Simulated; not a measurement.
# HfOs (CsCl type): equation of state and elastic constants

One table from this session's results is given with a row withheld; the runs are named, their logs left out.

Computed with an electronic-structure code (DFT PBE, scalar-relativistic, plane waves, PAW, unless a step's input says otherwise).

### The starting structure

The structure is cubic, space group Pm-3m (No. 221). The conventional cell has a = 3.260 Å, b = 3.260 Å, c = 3.260 Å, α = 90.00°, β = 90.00°, γ = 90.00°. Hf (site symmetry m-3m) is surrounded by 8 Os at 2.82 Å. Os (site symmetry m-3m) has 8 Hf at 2.82 Å as nearest neighbours.

Structure file:

```xyz
2
Lattice="3.2596 0.0000 0.0000 0.0000 3.2596 0.0000 0.0000 0.0000 3.2596" Properties=species:S:1:pos:R:3 pbc="T T T"
Hf    0.0000    0.0000    0.0000
Os    1.6298    1.6298    1.6298
```

This cell comes from an earlier session at PBE: 17.317 Å³/atom at 0.00 GPa, on a 10×10×10 mesh.

Volume factors to run: 0.980, 1.020, 0.960, 1.040, 1.070, 1.100, 0.945.

The first run:

File input.yaml:

```yaml
crystal:
  lattice:
    - [3.2377459592, 0.0, 0.0]
    - [0.0, 3.2377459592, 0.0]
    - [0.0, 0.0, 3.2377459592]
  atoms:
    - { symbol: Hf, position: [0.0, 0.0, 0.0] }
    - { symbol: Os, position: [0.5, 0.5, 0.5] }
basis:
  ecutwfc: 420
  ecutrho_ratio: 4
kpoints:
  mp_grid: { grid: [10, 10, 10] }
hamiltonian:
  xc: pbe
scf:
  occupations: { method: gaussian, width: 0.05 }
output:
  forces: true
  stress: true
  eigenvalues: true
```

Steps of the session up to this table: Volume × 0.980; Scaling the volume by 1.020; Volume × 0.960; Volume × 1.040; At 1.070 of the relaxed volume; Volume × 1.100; At 0.945 of the relaxed volume.

One of the session's tables, all rows but one given; the rest of the session is left out.

It belongs to the step «The fit». 

```
volume (Å³/atom)  energy (meV/atom)  pressure (GPa)
          16.365              38.47           13.74
          16.624                  ?               ?
          16.971               4.68            4.50
          17.317               0.00            0.00
          17.663               4.36           -4.08
          18.010              17.34           -7.92
          18.529              51.46          -12.95
          19.049             100.37          -17.14
```

**Question.** Estimate the row for volume (Å³/atom) = 16.624.

Worked estimate for «energy (meV/atom)». A straight line through the neighbours (16.365, 38.47) and (16.971, 4.68) gives 38.47 + (4.68 − 38.47) × (16.624 − 16.365) / (16.971 − 16.365) = 24.03; a parabola fitted to 3 rows on both sides gives 20.04.

As computed: energy (meV/atom): 19.75; pressure (GPa): 9.55. In «energy (meV/atom)» the line misses by +4.28 and the parabola by +0.29.

Wall-clock times with 2 atoms in the input, where recorded: PBE single point (8 runs), 1.5 to 12 s each; PBE elastic-constant run, 18 s. They ran on 2 threads (processor not recorded). Each time covers all that its run computed. The program was a development build.
